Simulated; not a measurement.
**Calculated electric field gradients for FeBiO3 under strain**

The cell is a diffraction structure from the COD, relaxed with PBE at fixed cell and then changed (z stretched by 3 %, ions relaxed).

```yaml
crystal:
  lattice:
    - [5.57690, 0.00000, 0.00000]
    - [-2.78835, 4.82991, 0.00000]
    - [-0.00005, -3.21919, 4.75600]
  atoms:
    - { symbol: Fe, position: [0.69062, 0.82075, 0.79344] }
    - { symbol: Fe, position: [0.19064, 0.82075, 0.29344] }
    - { symbol: Bi, position: [0.91135, 0.26218, 0.45558] }
    - { symbol: Bi, position: [0.41132, 0.26217, 0.95558] }
    - { symbol: O, position: [0.97659, 0.79790, 0.60551] }
    - { symbol: O, position: [0.52559, 0.94165, 0.60547] }
    - { symbol: O, position: [0.47656, 0.94166, 0.10547] }
    - { symbol: O, position: [0.38180, 0.34691, 0.60547] }
    - { symbol: O, position: [0.02561, 0.34691, 0.10548] }
    - { symbol: O, position: [0.88180, 0.79789, 0.10550] }
```

Sites (sets of like atoms) are named by element and the number of their first atom in this list.

Level of theory: DFT, PBE, plane waves and PAW, scalar-relativistic, collinear spin, 420 eV cutoff, Γ-centred 7×8×7 k-points, Fermi–Dirac smearing 0.02 eV. Start moments as typed (μB): 5 on each Fe, none on the rest. The program fits them to the shells of the files, so those used differ somewhat.

C_Q = eQV_zz/h, which is 24.18 MHz for Q = 1 b and V_zz = 10²¹ V/m²; η = (V_xx − V_yy)/V_zz.

209Bi: I = 9/2, Q = -516.0 mb; O-17: I = 5/2, Q = -25.58 mb. Quadrupole moments are those of Pyykkö's year-2017 table.

```csv
site,atoms (order as listed),first shell,"V_xx, V_yy, V_zz (10²¹ V/m²)",η,C_Q (MHz)
Fe,"1, 2",6 O at 1.95–2.17 Å,"-1.26, -1.26, 2.52",0.00,–
Bi,"3, 4",6 O at 2.30–2.49 Å,"10.56, 10.59, -21.2",0.00,264
O,"5, 6, 7, 8, 9, 10","2 Fe at 1.95–2.17 Å, 2 Bi at 2.30–2.49 Å; also 1 Bi at 3.27 Å","1.07, 2.14, -3.20",0.33,1.98
```

Fe has no stable isotope with a ground-state quadrupole moment in the table, so no C_Q is given.

The moments were started parallel, and the run ended with some of them reversed. Spin–orbit coupling is left out, which by the program's warning shifts gradients at and beside heavy atoms such as Bi by some per cent, and by up to a factor of two. With these PAW files V_zz is typically within 2 to 3 % of all-electron values, but misses above 10 % occur on Fe. The magnetic order is the one that the run reached from its start moments, not necessarily the measured one.

The relaxation (6 steps) took 3.6 min of wall time (14 min of CPU time) and 3.3 GiB at its peak, on 4 threads of AMD EPYC 9R45 96-Core Processor (Zen 5) (x86_64; 16 cores open to the job, memory cap 8.0 GiB, no GPU), a shared host with a load of 0.7 a core.
